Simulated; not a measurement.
# NiF2: one geometry, two states

Aim: solve NiF2 (a known structure type filled with other elements, at an estimated volume) from each of its saved states, at one geometry and mesh, and see which is lowest and how they differ.

Computed, not measured: unnamed code, DFT, PBE0, plane waves, PAW.

### Step 1. The system as given

Symmetry: P4_2/mnm, No. 136, tetragonal system. Conventional cell: a = 4.614 Å, b = 4.614 Å, c = 3.253 Å, α = 90.00°, β = 90.00°, γ = 90.00°. Around Ni (site symmetry mmm) lie 6 F at 1.96 to 2.08 Å. F (site symmetry m2m) is surrounded by 3 Ni at 1.96 to 2.08 Å.

Coordinates:

```xyz
6
Lattice="4.6142 0.0000 0.0000 0.0000 4.6142 0.0000 0.0000 0.0000 3.2531" Properties=species:S:1:pos:R:3 pbc="T T T"
Ni    0.0000    0.0000    0.0000
Ni    2.3071    2.3071    1.6265
F     1.3889    1.3889    0.0000
F     0.9182    3.6960    1.6265
F     3.2253    3.2253    0.0000
F     3.6960    0.9182    1.6265
```

The states: A, Ni1 up, Ni2 up (collinear spin); B, Ni1 up, Ni2 down (collinear spin).

### Step 2. State A: the run

The input, input.yaml:

```yaml
crystal:
  lattice:
    - [4.61421204, 0.0, 0.0]
    - [0.0, 4.61421204, 0.0]
    - [0.0, 0.0, 3.25309591]
  atoms:
    - { symbol: Ni, position: [0.0, 0.0, 0.0], spin: 1.76 }
    - { symbol: Ni, position: [0.5, 0.5, 0.5], spin: 1.76 }
    - { symbol: F, position: [0.301, 0.301, 0.0] }
    - { symbol: F, position: [0.199, 0.801, 0.5] }
    - { symbol: F, position: [0.699, 0.699, 0.0] }
    - { symbol: F, position: [0.801, 0.199, 0.5] }
kpoints:
  mp_grid: { grid: [4, 4, 6], shift: [0, 0, 0] }
magnetization:
  spin_polarized: true
scf:
  occupations: { method: fermi_dirac }
hamiltonian:
  pseudopotentials: { kind: paw }
  xc: pbe0
basis:
  ecutwfc: 420
  fft_grid_basis: typed
output:
  forces: true
  stress: true
  eigenvalues: true
  bader: true
  populations: true
  elf: true
  write_potential: true
  volumetric_format: npy
  dos:
    e_range: [-12, 8]
    de: 0.05
    projected: { site_lists: { F: [F], Ni: [Ni] } }
  write_density: true
```

Launch:

```console
$ dft run input.yaml --threads 2 --pin off --max-ram 5120MiB --backend cpu --events-out ev --progress --plain --runs-dir out
```

Log:

```text
Warning: output.stress: scf.convergence.dr2_threshold = 1e-7 eV (the SCF's general default) is looser than the 6e-10 eV advised for a printed stress (1e-10 eV for each atom of the cell: 6). What an SCF threshold leaves in a stress goes as its square root, and in the free energy as the threshold itself, and one threshold admits the most on a small cell: of the crystals measured, under no hybrid functional and no lock of the moments, on runs that ended without the residual-converged pass, on stresses that held no estimate of that error, the worst erred by over 100 MPa in a component at 1e-7 eV an atom and by under 5 at 1e-10. Set scf.convergence.dr2_threshold to 6e-10 eV or tighter. The threshold is an SCF's pass mark: one that does not reach it within its budget of iterations ends unconverged, or closes short of it on a stop that the run arms, and scf.convergence.dr2_threshold's page says what that costs each kind of run
Warning: output.stress: scf.exx.energy_threshold = 1e-6 eV is looser than the 6e-8 eV advised for a stress under a hybrid functional (1e-8 eV for each atom of the cell: 6). Every SCF of the exchange loop can meet its threshold on dr2 while the loop round them stops early: no threshold on dr2 bounds what that leaves in the stress. Set scf.exx.energy_threshold to 6e-8 eV or tighter. The threshold is the loop's pass mark: a loop that does not reach it within its budget of cycles ends unconverged, and scf.exx.energy_threshold's page has the law
Warning: RAYON_NUM_THREADS=2 ignored (pool sized by the plan → 2); use --threads N
Engine: dft, x86_64-unknown-linux-gnu
Pseudopotentials: kind: paw
Pseudopotential: Ni, paw, valence charge 18, recommended cutoff 420 eV (normal), Ni.paw
Pseudopotential: F, paw, valence charge 7, recommended cutoff 420 eV (normal), F.paw
Functional definition: PBE0
  parameter a = 0.25
  parameter kappa = 0.804
  parameter beta = 0.06672455060314922
  exchange = (1 - a)*pbe_x(kappa = kappa, mu = beta*pi^2/3) + a*exact_x
  correlation = pbe_c(beta = beta)
Crystal: 6 atoms, lattice volume = 69.262 Å³
Basis set: ecut = 420 eV, 1371 PW (Γ), exchange–correlation on 64×64×48 points (8 copies of the dense FFT grid, shifted against one another)
Bands: 41, of which v1, the nominal top of the filled ones, is band 32 counted from 1 (31 counted from 0)
Symmetry: 16 space group operations
Space group: P42/mnm (ITA 136), of the structure as read, at distance tolerance 4.1e-5 Å
Magnetic group: BNS 136.495 (UNI 1155), of the structure as read, at distance tolerance 4.1e-5 Å
k-points: 24 of 96
Non-local potential: Ni, projectors of the file, l = 0: 3, l = 1: 2, l = 2: 3, l = 3: 1
Non-local potential: F, projectors of the file, l = 0: 2, l = 1: 2, l = 2: 1
PAW form: soft (Blöchl's): semilocal exchange-correlation on the pseudo side does not see the compensation charge
PAW frozen core: Ni, regenerated for the run's functional, and the local potential with it (the file was generated under x = pbe(κ = 0.804, μ = 0.2195149727645171), c = pbe(β = 0.06672455060314922))
PAW frozen core: F, regenerated for the run's functional, and the local potential with it (the file was generated under x = pbe(κ = 0.804, μ = 0.2195149727645171), c = pbe(β = 0.06672455060314922))
PAW one-centre angular grid: Ni, 590 points (default); XC on 64 Gauss nodes
PAW one-centre angular grid: F, 110 points (default); XC on 64 Gauss nodes
Initial density: superposition of atomic densities (chi_scale 0.1, normalization cell, long waves kept (reshape's long-wave potential 0.02 eV rms))
Starting moments: Σ|m| = 3.52 μB on 2 of 6 sites
Initial wavefunctions: pseudopotential atomic-orbital guess
Functional: x = pbe(κ = 0.804, μ = 0.2195149727645171), c = pbe(β = 0.06672455060314922), warm-up for x = 0.75 pbe(κ = 0.804, μ = 0.2195149727645171) + 0.25 exact, c = pbe(β = 0.06672455060314922)
SCF iter   1: F=—  HF=-14944.726632 eV  |F-HF|=—  |Δ(HF+E_count)|=         —  Δρ=4.23e-1 (↑1.83e-1 ↓4.23e-1)  dr2=1.92e2  dr2_m=1.15e1  M=0.594 μB ∫|m|=0.633 μB  β_m=0.30  ethr=1.00e-1  ⟨swp⟩=5.8  Hψ=6136  notcnv=0
preconditioner: auto → Kerker (q_TF=auto, 2.693 Å⁻¹)  [metal: Δε(μ)=0.016 eV  Ē_g=16.399 eV  σ=0.100 eV  W_gap=0.04  n_scr=18 (ndim 8)  ℏωp=30.9 eV  f_vac=0.074  D(μ)=13.17/eV (n_scr^D=234)]
spin=Collinear: Kerker preconditioning applied to the charge; magnetization (m = ρ↑ − ρ↓) channel mixes plain (no charge-response kernel on spin).
iter 2 solved again at ethr=4.94e-3 eV; its pass at ethr=1.00e-1 eV (dr2=3.16e0 eV) is discarded
SCF iter   2: F=—  HF=-14912.674129 eV  |F-HF|=—  |Δ(HF+E_count)|=    3.21e1  Δρ=6.54e-2 (↑5.18e-2 ↓6.54e-2)  dr2=3.10e0  dr2_m=3.81e-1  M=2.280 μB ∫|m|=2.283 μB  β_m=0.30  ethr=4.94e-3  ⟨swp⟩=3.2  Hψ=8798  notcnv=0  defer=7
SCF iter   3: F=—  HF=-14911.411606 eV  |F-HF|=—  |Δ(HF+E_count)|=    1.26e0  Δρ=4.71e-2 (↑3.32e-2 ↓4.71e-2)  dr2=2.44e0  dr2_m=1.84e-1  M=2.548 μB ∫|m|=2.553 μB  β_m=1.00  ethr=4.85e-3  ⟨swp⟩=3.3  Hψ=4439  notcnv=0  defer=10
SCF iter   4: F=—  HF=-14911.155391 eV  |F-HF|=—  |Δ(HF+E_count)|=   2.56e-1  Δρ=6.09e-2 (↑4.99e-2 ↓6.09e-2)  dr2=3.90e-1  dr2_m=1.75e0  M=3.735 μB ∫|m|=3.749 μB  β_m=1.00  ethr=3.81e-3  ⟨swp⟩=4.2  Hψ=5301  notcnv=0  defer=8
SCF iter   5: F=—  HF=-14910.910836 eV  |F-HF|=—  |Δ(HF+E_count)|=   2.45e-1  Δρ=2.60e-2 (↑1.36e-2 ↓2.60e-2)  dr2=4.02e-1  dr2_m=7.63e-2  M=3.955 μB ∫|m|=3.980 μB  β_m=1.00  ethr=6.09e-4  ⟨swp⟩=3.4  Hψ=4907  notcnv=0  defer=5
SCF iter   6: F=—  HF=-14911.250339 eV  |F-HF|=—  |Δ(HF+E_count)|=   3.40e-1  Δρ=8.95e-3 (↑5.56e-3 ↓8.95e-3)  dr2=6.43e-2  dr2_m=4.17e-3  M=3.961 μB ∫|m|=3.989 μB  β_m=0.30  ethr=6.09e-4  ⟨swp⟩=3.5  Hψ=4934  notcnv=0  defer=2
Mixer restart at iter 6: flushing history
spin-set hold released at iteration 6 (site moments contracting): the magnetisation degrees of freedom join the quasi-Newton model from the next iteration; the mixer history was flushed
SCF iter   7: F=—  HF=-14911.544311 eV  |F-HF|=—  |Δ(HF+E_count)|=   2.94e-1  Δρ=4.82e-3 (↑2.82e-3 ↓4.82e-3)  dr2=1.39e-2  dr2_m=3.39e-3  M=3.989 μB ∫|m|=4.021 μB  β_m=0.65  ethr=1.01e-4  ⟨swp⟩=3.0  Hψ=4368  notcnv=0
SCF iter   8: F=—  HF=-14911.881704 eV  |F-HF|=—  |Δ(HF+E_count)|=   3.37e-1  Δρ=6.52e-3 (↑5.41e-3 ↓6.52e-3)  dr2=4.76e-2  dr2_m=6.81e-4  M=3.999 μB ∫|m|=4.038 μB  β_m=0.57  ethr=2.18e-5  ⟨swp⟩=4.0  Hψ=5880  notcnv=0
SCF iter   9: F=—  HF=-14911.869840 eV  |F-HF|=—  |Δ(HF+E_count)|=   1.19e-2  Δρ=1.09e-3 (↑6.86e-4 ↓1.09e-3)  dr2=1.72e-3  dr2_m=9.43e-5  M=4.000 μB ∫|m|=4.043 μB  β_m=0.59  ethr=2.18e-5  ⟨swp⟩=4.0  Hψ=5552  notcnv=0
SCF iter  10: F=—  HF=-14911.870670 eV  |F-HF|=—  |Δ(HF+E_count)|=   8.30e-4  Δρ=4.59e-4 (↑4.55e-4 ↓4.59e-4)  dr2=7.17e-4  dr2_m=1.25e-5  M=4.000 μB ∫|m|=4.042 μB  β_m=0.79  ethr=2.69e-6  ⟨swp⟩=3.0  Hψ=3877  notcnv=0
SCF iter  11: F=—  HF=-14911.871363 eV  |F-HF|=—  |Δ(HF+E_count)|=   6.92e-4  Δρ=1.99e-4 (↑1.74e-4 ↓1.99e-4)  dr2=1.40e-4  dr2_m=9.36e-7  M=4.000 μB ∫|m|=4.043 μB  β_m=0.90  ethr=1.12e-6  ⟨swp⟩=3.0  Hψ=3970  notcnv=0
SCF iter  12: F=-14911.871434 eV  HF=-14911.871442 eV  |F-HF|=7.93e-6  |Δ(HF+E_count)|=   7.92e-5  Δρ=1.07e-4 (↑6.00e-5 ↓1.07e-4)  dr2=1.82e-5  dr2_m=7.90e-7  M=4.000 μB ∫|m|=4.043 μB  ethr=2.18e-7  ⟨swp⟩=3.1  Hψ=4206  notcnv=0
SCF 1 stopped early in 12 iterations: F = -14911.871434 eV  dr2 = 1.82e-5
Initial density: handed on by an earlier stage of this run
Starting moments: Σ|m| = 3.52 μB on 2 of 6 sites; this step starts from the density that it was given
Initial wavefunctions: those handed on with the density
Functional: x = 0.75 pbe(κ = 0.804, μ = 0.2195149727645171) + 0.25 exact, c = pbe(β = 0.06672455060314922)
Frozen-core exchange: fock
SCF iter   1: F=—  HF=-14911.712826 eV  |F-HF|=—  |Δ(HF+E_count)|=         —  Δρ=1.44e-2 (↑1.02e-2 ↓1.44e-2)  dr2=1.85e-1  dr2_m=5.68e-2  M=4.000 μB ∫|m|=4.097 μB  β_m=0.30  ethr=2.84e-7  ⟨swp⟩=7.2  Hψ=10010  notcnv=0
preconditioner: auto → none  [insulator: Δε(μ)=5.890 eV  Ē_g=19.151 eV  σ=0.100 eV  W_gap=1.00  n_scr=18 (ndim 8)  ℏωp=30.9 eV  f_vac=0.162  D(μ)=0.00/eV (n_scr^D=0)]
SCF iter   2: F=—  HF=-14911.820318 eV  |F-HF|=—  |Δ(HF+E_count)|=   1.07e-1  Δρ=1.09e-2 (↑9.84e-3 ↓1.09e-2)  dr2=6.33e-2  dr2_m=4.64e-2  M=4.000 μB ∫|m|=4.096 μB  β_m=0.47  ethr=2.84e-7  ⟨swp⟩=5.0  Hψ=8005  notcnv=0
SCF iter   3: F=—  HF=-14911.819760 eV  |F-HF|=—  |Δ(HF+E_count)|=   5.59e-4  Δρ=5.71e-3 (↑5.71e-3 ↓3.66e-3)  dr2=1.60e-2  dr2_m=5.51e-3  M=4.000 μB ∫|m|=4.086 μB  β_m=0.56  ethr=2.84e-7  ⟨swp⟩=5.0  Hψ=8104  notcnv=0
SCF iter   4: F=—  HF=-14911.816265 eV  |F-HF|=—  |Δ(HF+E_count)|=   3.49e-3  Δρ=2.60e-3 (↑1.54e-3 ↓2.60e-3)  dr2=3.44e-3  dr2_m=1.89e-3  M=4.000 μB ∫|m|=4.086 μB  β_m=0.56  ethr=2.84e-7  ⟨swp⟩=5.0  Hψ=6528  notcnv=0
SCF iter   5: F=—  HF=-14911.815371 eV  |F-HF|=—  |Δ(HF+E_count)|=   8.94e-4  Δρ=8.01e-4 (↑5.45e-4 ↓8.01e-4)  dr2=5.24e-4  dr2_m=7.99e-5  M=4.000 μB ∫|m|=4.083 μB  β_m=0.63  ethr=2.84e-7  ⟨swp⟩=4.0  Hψ=4993  notcnv=0
SCF iter   6: F=-14911.815166 eV  HF=-14911.815180 eV  |F-HF|=1.34e-5  |Δ(HF+E_count)|=   1.91e-4  Δρ=1.87e-4 (↑3.75e-5 ↓1.87e-4)  dr2=1.29e-5  dr2_m=5.74e-6  M=4.000 μB ∫|m|=4.082 μB  ethr=2.84e-7  ⟨swp⟩=3.9  Hψ=4767  notcnv=0
SCF 2 stopped early in 6 iterations: F = -14911.815166 eV  dr2 = 1.29e-5
  Residual-converged pass: ⟨swp⟩=4.1  Hψ=5684  notcnv=0  max |occ|·‖R‖ = 6.6e-6 eV (tolerance 6.7e-6 eV)  dr2=1.29e-5  dr2_m=5.78e-6  dr2_onsite=6.26e-6  max |Δocc| = 3.3e-20
hybrid outer 1: dexx = +1.803e-1 eV, tail = 6.59e-4 eV
Frozen-core exchange: fock
SCF iter   1: F=—  HF=-14911.814137 eV  |F-HF|=—  |Δ(HF+E_count)|=         —  Δρ=1.57e-4 (↑1.57e-4 ↓1.16e-4)  dr2=1.78e-5  dr2_m=2.93e-6  M=4.000 μB ∫|m|=4.081 μB  β_m=0.30  ethr=5.15e-6  ⟨swp⟩=4.1  Hψ=4314  notcnv=0
preconditioner: auto → none  [insulator: Δε(μ)=6.341 eV  Ē_g=19.173 eV  σ=0.100 eV  W_gap=1.00  n_scr=18 (ndim 8)  ℏωp=30.9 eV  f_vac=0.173  D(μ)=0.00/eV (n_scr^D=0)]
SCF iter   2: F=—  HF=-14911.814156 eV  |F-HF|=—  |Δ(HF+E_count)|=   1.93e-5  Δρ=1.14e-4 (↑7.39e-5 ↓1.14e-4)  dr2=5.21e-6  dr2_m=2.61e-6  M=4.000 μB ∫|m|=4.081 μB  β_m=0.44  ethr=2.39e-8  ⟨swp⟩=4.2  Hψ=5853  notcnv=0
SCF iter   3: F=—  HF=-14911.814160 eV  |F-HF|=—  |Δ(HF+E_count)|=   3.47e-6  Δρ=8.77e-5 (↑2.25e-5 ↓8.77e-5)  dr2=1.44e-6  dr2_m=1.34e-6  M=4.000 μB ∫|m|=4.081 μB  β_m=0.70  ethr=6.88e-9  ⟨swp⟩=3.3  Hψ=4781  notcnv=0  defer=1
SCF iter   4: F=—  HF=-14911.814161 eV  |F-HF|=—  |Δ(HF+E_count)|=   8.42e-7  Δρ=3.97e-5 (↑2.56e-5 ↓3.97e-5)  dr2=1.26e-6  dr2_m=1.85e-7  M=4.000 μB ∫|m|=4.081 μB  β_m=0.67  ethr=1.90e-9  ⟨swp⟩=3.8  Hψ=4979  notcnv=0  defer=2
SCF iter   5: F=—  HF=-14911.814160 eV  |F-HF|=—  |Δ(HF+E_count)|=   3.25e-7  Δρ=1.08e-5 (↑8.31e-6 ↓1.08e-5)  dr2=1.12e-7  dr2_m=8.16e-9  M=4.000 μB ∫|m|=4.081 μB  β_m=0.75  ethr=1.85e-9  ⟨swp⟩=3.4  Hψ=4053  notcnv=0  defer=5
SCF iter   6: F=—  HF=-14911.814160 eV  |F-HF|=—  |Δ(HF+E_count)|=   3.70e-8  Δρ=3.92e-6 (↑3.92e-6 ↓3.18e-6)  dr2=1.52e-8  dr2_m=1.39e-9  M=4.000 μB ∫|m|=4.081 μB  β_m=0.74  ethr=1.73e-10  ⟨swp⟩=4.2  Hψ=5731  notcnv=0  defer=2
SCF iter   7: F=—  HF=-14911.814160 eV  |F-HF|=—  |Δ(HF+E_count)|=   1.33e-9  Δρ=1.54e-6 (↑1.54e-6 ↓1.25e-6)  dr2=2.37e-9  dr2_m=1.15e-10  M=4.000 μB ∫|m|=4.081 μB  β_m=0.86  ethr=2.04e-11  ⟨swp⟩=4.7  Hψ=4178  notcnv=0  defer=10
SCF iter   8: F=-14911.814160 eV  HF=-14911.814160 eV  |F-HF|=0.00e0  |Δ(HF+E_count)|=  7.00e-10  Δρ=2.38e-7 (↑9.85e-8 ↓2.38e-7)  dr2=2.28e-11  dr2_m=8.13e-12  M=4.000 μB ∫|m|=4.081 μB  ethr=3.42e-12  ⟨swp⟩=4.2  Hψ=5112  notcnv=0  defer=3
SCF 3 converged in 8 iterations: F = -14911.814160 eV  dr2 = 2.28e-11
  Residual-converged pass: ⟨swp⟩=3.0  Hψ=3834  notcnv=0  max |occ|·‖R‖ = 2.7e-7 eV (tolerance 2.7e-7 eV)  dr2=2.17e-11  dr2_m=8.36e-12  dr2_onsite=2.81e-11  max |Δocc| = 4.0e-24
hybrid outer 2: dexx = +2.654e-5 eV, tail = 6.23e-7 eV, Δε = 1.78e-2 eV (about 8.74e-4 eV left of the loop's levels), ΔF = 6.05e-3 eV/Å (tail 2.65e-3)
Frozen-core exchange: fock
SCF iter   1: F=—  HF=-14911.814160 eV  |F-HF|=—  |Δ(HF+E_count)|=         —  Δρ=5.72e-6 (↑4.11e-6 ↓5.72e-6)  dr2=1.53e-8  dr2_m=1.02e-8  M=4.000 μB ∫|m|=4.081 μB  β_m=0.30  ethr=4.87e-9  ⟨swp⟩=5.7  Hψ=4244  notcnv=0
preconditioner: auto → none  [insulator: Δε(μ)=6.338 eV  Ē_g=19.173 eV  σ=0.100 eV  W_gap=1.00  n_scr=18 (ndim 8)  ℏωp=30.9 eV  f_vac=0.173  D(μ)=0.00/eV (n_scr^D=0)]
SCF iter   2: F=—  HF=-14911.814160 eV  |F-HF|=—  |Δ(HF+E_count)|=   2.43e-8  Δρ=5.76e-6 (↑4.17e-6 ↓5.76e-6)  dr2=7.61e-9  dr2_m=1.21e-8  M=4.000 μB ∫|m|=4.081 μB  β_m=0.61  ethr=1.81e-11  ⟨swp⟩=4.2  Hψ=5848  notcnv=0  defer=3
SCF iter   3: F=—  HF=-14911.814160 eV  |F-HF|=—  |Δ(HF+E_count)|=   2.73e-9  Δρ=2.60e-6 (↑2.60e-6 ↓1.47e-6)  dr2=2.55e-9  dr2_m=1.55e-9  M=4.000 μB ∫|m|=4.081 μB  β_m=0.70  ethr=1.12e-11  ⟨swp⟩=3.9  Hψ=4832  notcnv=0  defer=2
SCF iter   4: F=—  HF=-14911.814160 eV  |F-HF|=—  |Δ(HF+E_count)|=  4.91e-11  Δρ=1.77e-6 (↑2.81e-7 ↓1.77e-6)  dr2=1.68e-9  dr2_m=4.13e-10  M=4.000 μB ∫|m|=4.081 μB  β_m=0.62  ethr=3.68e-12  ⟨swp⟩=4.1  Hψ=4821  notcnv=0  defer=1
SCF iter   5: F=-14911.814160 eV  HF=-14911.814160 eV  |F-HF|=1.27e-10  |Δ(HF+E_count)|=  5.80e-10  Δρ=5.30e-7 (↑2.88e-7 ↓5.30e-7)  dr2=1.41e-10  dr2_m=4.79e-11  M=4.000 μB ∫|m|=4.081 μB  ethr=2.50e-12  ⟨swp⟩=3.4  Hψ=4062  notcnv=0  defer=3
SCF 4 converged in 5 iterations: F = -14911.814160 eV  dr2 = 1.41e-10
  Residual-converged pass: ⟨swp⟩=3.0  Hψ=4319  notcnv=0  max |occ|·‖R‖ = 2.6e-7 eV (tolerance 2.7e-7 eV)  dr2=1.36e-10  dr2_m=4.71e-11  dr2_onsite=4.65e-11  max |Δocc| = 2.9e-25
hybrid outer 3: dexx = +2.989e-8 eV, tail = 7.69e-10 eV, Δε = 3.24e-4 eV (about 2.16e-5 eV left of the loop's levels), ΔF = 4.35e-5 eV/Å (tail 5.78e-5)
this state was not tested for a lower state beside it, because the functional holds exact exchange (a hybrid, or Hartree-Fock), whose exchange loop this test does not read (fock_operator); the stability check (scf.self_checks: high) cannot read this state: a pseudopotential is PAW: the check reads norm-conserving sets alone
hybrid SCF converged: 3 outer / 19 inner (+12 warm-up), last move |dexx| = 2.99e-8 eV, tail = 7.69e-10 eV
Magnetization: 4.0000 μB (34.0000 up, 30.0000 down)
Absolute magnetization: 4.0764 μB (∫|ρ↑−ρ↓|, with the PAW one-centre terms)
Spin contamination: 0.0042 ħ² per cell (⟨S²⟩ above its minimum at these occupations)
Per-site moments (μB) at R_I (Å): [(1.7648474628523276, 0.8102200652850979), (1.7648474628523283, 0.810220065285098), (0.08392135920563672, 0.8102200652850979), (0.08392135920563693, 0.810220065285098), (0.08392135920563688, 0.8102200652850982), (0.08392135920563702, 0.810220065285098)]
Free energy (F): -14911.814160 eV
Frozen-core exchange: fock
Harris-Foulkes:  -14911.814160 eV  (|F-HF|=1.27e-10)
Internal energy: -14911.814160 eV  (E = F + TS)
E sigma→0 (E₀):  -14911.814160 eV
Fermi energy:    6.902880 eV
--- Per-component energies (eV) ---
  E_band       = -1297.328548
  E_kinetic    = 1375.784655
  E_local      = -11360.250237  (includes V_loc(G=0)·N_el)
  E_nonlocal   = 1586.055068
  E_hartree    = 4640.244078
  E_xc         = -370.001937
  E_vxc        = -474.588006  (∫ρ·V_xc dr)
  E_exx        = -328.828782  (= α·E_x^exact, valence–valence)
  E_paw        = -3856.241532  (= ΣΔE_a)
  E_vpaw       = -1047.168969  (= ΣTr[D̂ρ^β])
  E_aug_tail   = 0.009550  (compensation charges beyond the density's cutoff)
  E_ewald      = -6598.022122
  E_core_change = -0.562900  (= ΣΔE_core)
  E_smearing   = -0.000000  (= −TS)
  E_closure    = -0.000001  (closes the sum)
  Σ components = -14911.814160   (vs F -14911.814160, Δ=1.82e-12)
--- Forces (eV/Å), atoms counted from 1 ---
  atom   1  Ni     0.00000000    -0.00000000     0.00000000
  atom   2  Ni     0.00000000     0.00000000     0.00000000
  atom   3  F      0.25952189     0.25952189     0.00000000
  atom   4  F     -0.25952189     0.25952189     0.00000000
  atom   5  F     -0.25952189    -0.25952189     0.00000000
  atom   6  F      0.25952189    -0.25952189     0.00000000
  max |Σ_I F_I| component: 1.67e-16 eV/Å
--- Stress (GPa, compression-positive) ---
       -0.896018       0.000000       0.000000
        0.000000      -0.896018       0.000000
        0.000000       0.000000      -9.003360
  P = ⅓ Tr σ = -3.5985 GPa (-35.985 kbar)
--- Band table (eV; the first three rows and the last of 48) ---
  k-point 0 ↑: bands = ["-105.3439", "-105.3438", "-64.3410", "-64.3403", "-64.1716", "-64.1716", "-64.1532", "-64.1532", "-20.5901", "-19.8075", "-19.8022", "-19.8022", "-3.1528", "-2.7531", "-1.8047", "-1.8047", "-1.4446", "-0.5777", "-0.4102", "-0.4102", "0.6868", "0.8141", "1.2533", "1.2945", "1.2945", "1.3045", "1.3045", "1.4181", "1.6999", "1.7305", "2.6299", "3.0290", "3.0290", "3.7455", "10.4553", "16.1897", "16.1897", "17.1739", "19.9827", "20.8260", "21.3450"]
  k-point 1 ↑: bands = ["-105.3438", "-105.3437", "-64.3420", "-64.3414", "-64.1716", "-64.1716", "-64.1530", "-64.1530", "-20.5097", "-19.8278", "-19.7998", "-19.7998", "-2.9749", "-2.6820", "-1.7832", "-1.7832", "-1.2636", "-1.0172", "-0.2167", "-0.2167", "0.1420", "0.6357", "0.6357", "0.8745", "1.2288", "1.4889", "1.7510", "1.8070", "1.8070", "1.8854", "2.5692", "2.7544", "2.7544", "3.5159", "11.2409", "16.8821", "16.8821", "17.2694", "20.0839", "20.6928", "20.7010"]
  k-point 2 ↑: bands = ["-105.3437", "-105.3437", "-64.3441", "-64.3438", "-64.1715", "-64.1715", "-64.1527", "-64.1527", "-20.3076", "-19.9090", "-19.7949", "-19.7949", "-2.5870", "-2.5350", "-1.5757", "-1.5757", "-1.5743", "-0.8258", "-0.7596", "-0.2933", "-0.2933", "0.3166", "0.3166", "0.6847", "1.1456", "1.6234", "1.9233", "2.0008", "2.0008", "2.1377", "2.3749", "2.3749", "2.4004", "2.9101", "13.1041", "16.9145", "18.4263", "18.4263", "19.6063", "19.9381", "20.4404"]
  k-point 23 ↓: bands = ["-102.3508", "-102.3508", "-61.0380", "-61.0380", "-61.0308", "-61.0308", "-60.9572", "-60.9572", "-19.7770", "-19.7770", "-19.5832", "-19.5832", "-2.1369", "-2.1369", "-1.4298", "-1.4298", "0.0281", "0.0281", "0.3205", "0.3205", "0.8733", "0.8733", "1.3671", "1.3671", "2.8901", "2.8901", "3.1425", "3.1425", "3.1973", "3.1973", "10.3488", "10.3488", "10.9212", "10.9212", "16.3874", "16.3874", "18.0654", "18.0654", "19.0544", "19.0544", "19.3898"]
--- Löwdin populations: 6 sites ---
  site symbol       q [e]    m [muB]
     0     Ni     16.5542     1.7964
     1     Ni     16.5542     1.7964
     2      F      7.6760     0.1003
     3      F      7.6760     0.1003
     4      F      7.6760     0.1003
     5      F      7.6760     0.1003
  spilling = 0.002928 (of n_electrons = 64.000000)
--- Bader charges: 6 sites ---
  site symbol  charge [e]  shift [e]    m [muB]
     0     Ni      1.5250     0.0050     1.8270
     1     Ni      1.5250     0.0050     1.8270
     2      F     -0.7625     0.0025     0.0865
     3      F     -0.7625     0.0025     0.0865
     4      F     -0.7625     0.0025     0.0865
     5      F     -0.7625     0.0025     0.0865
  estimated error of the sums over rays = 1.9e-4 e
```

Wall time 2.6 min (2 threads of an x86-64 CPU, shared host); peak memory 1.8 GiB.

[end of part 1 of 2]
